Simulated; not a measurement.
Level of theory: DFT, PBE, scalar-relativistic, collinear spin; plane waves to 420 eV with PAW datasets, Γ-centred 12×12×8 mesh, 0.05 eV Gaussian smearing; PAW files: the program's generated set soft_2.

The calculation on XF2, where X is one element, gave:

- Space group: P-3m1 (No. 164)
- Conventional cell: a = 3.100 Å, b = 3.100 Å, c = 5.120 Å, α = 90.00°, β = 90.00°, γ = 120.00°
- Volume: 14.21 Å³/atom
- Band gap: 1.48 eV
- Smallest direct gap: 1.62 eV (over both spins)
- Magnetic state: ferromagnetic
- Site spin moments: X 1.65; F 0.15 μB
- Spin moment of the cell: 2.00 μB
- Bader charges: X 1.36; F -0.68 e
- Formation energy from the elements (0 K, uncorrected): -1.64 eV/atom

Sites: X on 1a, F on 2d.

Task: Which element is X?
A. Fe
B. Zn
C. Cu
D. Ni

Result: D. X is Ni, so the compound is NiF2.

The start was a prototype's sites filled with these elements. The Crystallography Open Database lists the compound in space group P42/mnm, so this is a trial structure.

Kohn–Sham gaps of semilocal functionals lie under measured ones, often by a third or more. The run wasn't fully tested for a lower electronic state. Site moments are of spin, integrated over atomic spheres. The moments were started parallel, and the real magnetic order may be another.

Timing: 8 of the runs behind this (inputs of 3 atoms) took 34 to 60 s of wall time each (median 49 s), on 2 threads of Arm Neoverse V1. Launch command: `dft run input.yaml --threads 2 --pin off --max-ram 2662MiB --backend cpu --events-out ev --progress --plain --runs-dir out`. The hosts were shared with other jobs. The program was a development build.
